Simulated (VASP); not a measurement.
**AlAs in VASP: one cell, several levels of theory**

What does VASP give for AlAs (zincblende), under -1.0 % shear in the xy plane, the cell held fixed? Runs: PBE, r2SCAN. The results are then set beside those of the unnamed code for the same cell.

The runs shown are made with VASP 6.6.1. PAW datasets, plane waves. (Simulation; spin polarisation is off.)

## (1) Starting point

The cell comes from an earlier relaxation with r2SCAN in another program, then strained, with the atoms relaxed again.

It is orthorhombic, Imm2 (No. 44); conventional cell a = 3.995 Å, b = 4.035 Å, c = 5.678 Å, 22.88 Å³ an atom. Around Al lie 4 As at 2.46 Å; around As lie 4 Al at 2.46 Å.

As a file:

```xyz
2
Lattice="-0.0142 2.8389 2.8389 2.8389 -0.0142 2.8389 2.8247 2.8247 0.0000" Properties=species:S:1:pos:R:3 pbc="T T T"
Al    0.0000    0.0000   -0.0040
As    1.4124    1.4124    1.4235
```

## (2) PBE at this geometry

INCAR

```
ENCUT = 520.000000
SIGMA = 0.020000
EDIFF = 1.00e-07
GGA = PE
PREC = Accurate
IBRION = -1
ISIF = 2
ISMEAR = -1
NBANDS = 11
NELM = 120
NSW = 0
LASPH = .TRUE.
LCHARG = .FALSE.
LWAVE = .FALSE.
LREAL = .FALSE.
```

KPOINTS

```
KPOINTS created by Atomic Simulation Environment
0
Gamma
8 8 8
0 0 0
```

KPOINTS_OPT

```
special points
6
Reciprocal
0.0000000000 0.0000000000 0.0000000000 1
-0.5000000000 -0.5000000000 0.0000000000 1
-0.3750000000 -0.3750000000 0.2500000000 1
-0.3750000000 0.0000000000 0.3750000000 1
0.0000000000 0.0000000000 0.5000000000 1
-0.5000000000 -0.2500000000 0.2500000000 1
```

POSCAR

```
Al As
 1.0000000000000000
    -0.0141946232000000    2.8389246377999999    2.8389246377999999
     2.8389246377999999   -0.0141946232000000    2.8389246377999999
     2.8247300146000001    2.8247300146000001    0.0000000000000000
 Al  As
   1   1
Cartesian
  0.0000000000000000  0.0000000000000000 -0.0040259828692678
  1.4123650073000003  1.4123650073000000  1.4234883017692672
```

The run uses the recommended PBE PAW datasets (8 valence electrons a neutral cell).

Started as:

```console
> mpirun -np 1 vasp_std
```

Standard output, without the iteration lines:

```text
POSCAR found type information on POSCAR AlAs
 POSCAR found :  2 types and       2 ions
 LDA part: xc-table for (Slater+PW92), standard interpolation
 POSCAR, INCAR and KPOINTS ok, starting setup
 FFT: planning ... GRIDC
 FFT: planning ... GRID_SOFT
 FFT: planning ... GRID
 WAVECAR not read
 entering main loop
 Start KPOINTS_OPT (optional k-point list driver)
k-point batch [1-6\6]
```

OSZICAR:

```text
N       E                     dE             d eps       ncg     rms          rms(c)
DAV:   1     0.137986366759E+02    0.13799E+02   -0.29542E+03  2098   0.545E+02
DAV:   2    -0.861940789446E+01   -0.22418E+02   -0.21488E+02  2648   0.873E+01
DAV:   3    -0.959197532105E+01   -0.97257E+00   -0.97096E+00  2627   0.181E+01
DAV:   4    -0.959963147910E+01   -0.76562E-02   -0.76556E-02  2446   0.191E+00
DAV:   5    -0.959978366184E+01   -0.15218E-03   -0.15218E-03  2572   0.260E-01    0.320E+00
DAV:   6    -0.941072686142E+01    0.18906E+00   -0.33596E-01  2279   0.209E+00    0.185E+00
DAV:   7    -0.937800653610E+01    0.32720E-01   -0.16675E-01  2428   0.160E+00    0.678E-01
DAV:   8    -0.937859222177E+01   -0.58569E-03   -0.11198E-02  2311   0.494E-01    0.109E-01
DAV:   9    -0.937870470541E+01   -0.11248E-03   -0.40896E-04  2538   0.116E-01    0.611E-02
DAV:  10    -0.937883825358E+01   -0.13355E-03   -0.17873E-04  2284   0.714E-02    0.698E-03
DAV:  11    -0.937884204243E+01   -0.37888E-05   -0.20154E-05  2554   0.193E-02    0.577E-03
DAV:  12    -0.937884197138E+01    0.71050E-07   -0.20758E-06  2409   0.696E-03    0.171E-03
DAV:  13    -0.937884215932E+01   -0.18794E-06   -0.16921E-07  2540   0.220E-03    0.147E-03
DAV:  14    -0.937884215379E+01    0.55313E-08   -0.22534E-08  1261   0.692E-04
   1 F= -.93788422E+01 E0= -.93788422E+01  d E =-.235830E-10
       N       E                     dE             ncg
DAV:   1     0.152162905461E+04   -0.14790E+04      132
DAV:   2     0.139030130981E+04   -0.13133E+03      172
DAV:   3     0.138538290611E+04   -0.49184E+01      181
DAV:   4     0.138535339250E+04   -0.29514E-01      162
DAV:   5     0.138535279488E+04   -0.59762E-03      175
DAV:   6     0.138535278202E+04   -0.12868E-04      167
DAV:   7     0.138535278158E+04   -0.44039E-06      162
DAV:   8     0.138535278156E+04   -0.15210E-07      140
```

The lines after F= are the extra pass for the points of KPOINTS_OPT, at fixed density; their E is not a total energy.

Parts of OUTCAR:

```text
k-points           NKPTS =     95   k-points in BZ     NKDIM =     95   number of bands    NBANDS=     11

   NELECT =       8.0000    total number of electrons

   dimension x,y,z NGX =    30 NGY =   30 NGZ =   30
   dimension x,y,z NGXF=    60 NGYF=   60 NGZF=   60

  energy-cutoff  :      520.00
  volume of cell :       45.76
      direct lattice vectors                 reciprocal lattice vectors
    -0.014194623  2.838924638  2.838924638    -0.175246793  0.175246793  0.176123027
     2.838924638 -0.014194623  2.838924638     0.175246793 -0.175246793  0.176123027
     2.824730015  2.824730015  0.000000000     0.177008067  0.177008067 -0.176123027

 k-points in reciprocal lattice and weights: KPOINTS created by Atomic Simulation Env
   0.00000000  0.00000000  0.00000000       0.002
   0.12500000 -0.00000000  0.00000000       0.008
   0.25000000 -0.00000000  0.00000000       0.008
   0.37500000 -0.00000000  0.00000000       0.008
   0.50000000 -0.00000000  0.00000000       0.004
   0.12500000  0.12500000  0.00000000       0.004
   0.25000000  0.12500000  0.00000000       0.008
   0.37500000  0.12500000  0.00000000       0.008
[... 87 more k-points ...]

 E-fermi :   4.2167

 k-point     1 :       0.0000    0.0000    0.0000
  band No.  band energies     occupation
      1      -8.0012      2.00000
      2       3.7734      2.00000
      3       3.8127      2.00000
      4       3.8544      2.00000
      5       5.7997      0.00000
      6       8.0292      0.00000
      7       8.0888      0.00000
      8       8.1418      0.00000
      9      12.6366      0.00000
     10      12.8069      0.00000
     11      12.8083      0.00000

 k-point     2 :       0.1250   -0.0000    0.0000
  band No.  band energies     occupation
      1      -7.8514      2.00000
      2       2.3603      2.00000
      3       3.6447      2.00000
      4       3.6950      2.00000
      5       6.5814      0.00000
      6       8.3442      0.00000
      7       8.4163      0.00000
      8       8.4415      0.00000
      9      12.2062      0.00000
     10      12.2344      0.00000
     11      13.3482      0.00000

 k-point     3 :       0.2500   -0.0000    0.0000
  band No.  band energies     occupation
      1      -7.4361      2.00000
      2       0.4203      2.00000
      3       3.3376      2.00000
      4       3.3792      2.00000
      5       6.4284      0.00000
      6       8.6957      0.00000
      7       8.7488      0.00000
      8      10.1891      0.00000
      9      12.0790      0.00000
     10      12.1541      0.00000
     11      13.2048      0.00000

 k-point     4 :       0.3750   -0.0000    0.0000
  band No.  band energies     occupation
      1      -6.9006      2.00000
      2      -1.1062      2.00000
      3       3.0919      2.00000
      4       3.1261      2.00000
      5       6.0928      0.00000
      6       8.6022      0.00000
      7       8.6427      0.00000
      8      11.5080      0.00000
      9      13.3077      0.00000
     10      13.4420      0.00000
     11      13.5168      0.00000

 k-point     5 :       0.5000   -0.0000    0.0000
  band No.  band energies     occupation
      1      -6.6158      2.00000
      2      -1.7303      2.00000
      3       3.0026      2.00000
      4       3.0339      2.00000
      5       5.9656      0.00000
      6       8.4923      0.00000
      7       8.5316      0.00000
      8      11.5731      0.00000
      9      14.8912      0.00000
     10      15.2687      0.00000
     11      15.3780      0.00000

 k-point     6 :       0.1250    0.1250    0.0000
  band No.  band energies     occupation
      1      -7.7992      2.00000
      2       2.4293      2.00000
      3       3.2737      2.00000
      4       3.3665      2.00000
      5       7.2044      0.00000
      6       7.4650      0.00000
      7       8.8421      0.00000
      8       8.9321      0.00000
      9      11.1851      0.00000
     10      13.0808      0.00000
     11      13.7276      0.00000

 k-point     7 :       0.2500    0.1250    0.0000
  band No.  band energies     occupation
      1      -7.4684      2.00000
      2       0.9226      2.00000
      3       2.9601      2.00000
      4       2.9866      2.00000
      5       7.1849      0.00000
      6       7.8476      0.00000
      7       9.4256      0.00000
      8       9.5285      0.00000
      9      11.3349      0.00000
     10      13.1503      0.00000
     11      14.4410      0.00000

 k-point     8 :       0.3750    0.1250    0.0000
  band No.  band energies     occupation
      1      -6.9584      2.00000
      2      -0.6365      2.00000
      3       2.5089      2.00000
      4       2.7645      2.00000
      5       6.8987      0.00000
      6       8.3190      0.00000
      7       9.4887      0.00000
      8       9.9300      0.00000
      9      12.9422      0.00000
     10      14.1656      0.00000
     11      14.2652      0.00000

 k-point     9 :       0.5000    0.1250    0.0000
  band No.  band energies     occupation
      1      -6.5536      2.00000
      2      -1.5513      2.00000
      3       2.1342      2.00000
      4       2.7713      2.00000
      5       6.7624      0.00000
      6       8.2817      0.00000
      7       9.1614      0.00000
      8      11.5091      0.00000
      9      13.2417      0.00000
     10      15.2344      0.00000
     11      15.4106      0.00000

 k-point    10 :      -0.3750    0.1250    0.0000
  band No.  band energies     occupation
      1      -6.6561      2.00000
      2      -1.3370      2.00000
      3       1.9879      2.00000
      4       2.9972      2.00000
      5       6.8661      0.00000
      6       8.4378      0.00000
      7       8.9775      0.00000
      8      11.7548      0.00000
      9      12.9810      0.00000
     10      13.6524      0.00000
     11      15.1187      0.00000

 k-point    11 :      -0.2500    0.1250    0.0000
  band No.  band energies     occupation
      1      -7.1465      2.00000
      2      -0.1473      2.00000
      3       2.1509      2.00000
      4       3.3633      2.00000
      5       7.1639      0.00000
      6       8.7234      0.00000
      7       8.8809      0.00000
      8      10.2551      0.00000
      9      11.4762      0.00000
     10      13.5415      0.00000
     11      14.6370      0.00000

 k-point    12 :      -0.1250    0.1250    0.0000
  band No.  band energies     occupation
      1      -7.6131      2.00000
      2       1.3513      2.00000
      3       2.7515      2.00000
      4       3.6860      2.00000
      5       7.2816      0.00000
      6       8.2575      0.00000
      7       8.5266      0.00000
      8       9.4645      0.00000
      9      11.3405      0.00000
     10      12.4870      0.00000
     11      14.3585      0.00000

 k-point    13 :       0.2500    0.2500    0.0000
  band No.  band energies     occupation
      1      -7.2338      2.00000
      2       0.6075      2.00000
      3       2.4309      2.00000
      4       2.5371      2.00000
      5       6.3912      0.00000
      6       7.5711      0.00000
      7      10.5865      0.00000
      8      10.6343      0.00000
      9      11.2066      0.00000
     10      13.8971      0.00000
     11      15.9984      0.00000

 k-point    14 :       0.3750    0.2500    0.0000
  band No.  band energies     occupation
      1      -6.8014      2.00000
      2      -0.4114      2.00000
      3       1.8414      2.00000
      4       2.2687      2.00000
      5       6.3625      0.00000
      6       7.5170      0.00000
      7      10.4165      0.00000
      8      11.0724      0.00000
      9      13.3839      0.00000
     10      14.8177      0.00000
     11      16.1557      0.00000

 k-point    15 :       0.5000    0.2500    0.0000
  band No.  band energies     occupation
      1      -6.3808      2.00000
      2      -1.2210      2.00000
      3       1.1029      2.00000
      4       2.2642      2.00000
      5       6.4310      0.00000
      6       8.8671      0.00000
      7      10.1535      0.00000
      8      10.7448      0.00000
      9      14.1216      0.00000
     10      15.2405      0.00000
     11      16.6572      0.00000

 k-point    16 :      -0.3750    0.2500    0.0000
  band No.  band energies     occupation
      1      -6.3267      2.00000
      2      -1.2909      2.00000
      3       0.6946      2.00000
      4       2.5223      2.00000
      5       6.7191      0.00000
      6       9.6878      0.00000
      7      10.3232      0.00000
      8      11.2091      0.00000
      9      12.3602      0.00000
     10      12.9165      0.00000
     11      16.3937      0.00000

[... the tables of k-points 17 to 95 left out ...]

  Total        0.5923552      0.5923552      0.5910467      0.1552626     -0.0000000     -0.0000000
  in kB       20.7401563     20.7401563     20.6943430      5.4362170     -0.0000000     -0.0000000
  external PRESSURE =      20.7248852 kB  Pullay stress =       0.0000000 kB

 POSITION                                       TOTAL-FORCE (eV/Angst)
 -----------------------------------------------------------------------------------
      2.82473      2.82473      5.67382         0.000000      0.000000     -0.006121
      1.41237      1.41237      1.42349        -0.000000     -0.000000      0.006121
 -----------------------------------------------------------------------------------
    total drift:                               -0.000000     -0.000000      0.000033

  FREE ENERGIE OF THE ION-ELECTRON SYSTEM (eV)
  ---------------------------------------------------
  free  energy   TOTEN  =        -9.3788421538 eV

  energy  without entropy=       -9.3788421538  energy(sigma->0) =       -9.37884215
```

Hardware: 1 MPI rank of Intel Xeon Platinum 8488C, shared host.

The levels at the points of KPOINTS_OPT are read from vasprun.xml.

Near the gap, in eV above the top of the last filled band v; c is the band after it:

```csv
point,v−1,v,c,c+1
Γ,-0.04,0.00,1.95,4.17
X,-2.25,-2.14,1.40,2.26
U,-3.40,-1.88,2.14,5.02
K,-3.42,-1.83,2.20,4.91
L,-0.90,-0.87,2.03,4.59
W,-3.19,-2.84,4.28,5.52
```

PBE gives an indirect gap of 1.40 eV, from Γ to X; the least direct gap is 1.95 eV. Pressure: 2.07 GPa; the forces vanish within 0.01 eV/Å.

(Continued in part 2 of 2.)

Wall time of the runs with 2 atoms in the input: PBE single point, 46 s; r2SCAN single point, 2.5 min. They ran on one MPI rank of Intel Xeon Platinum 8488C. Each time covers all that its run computed. The machines were shared with other jobs.
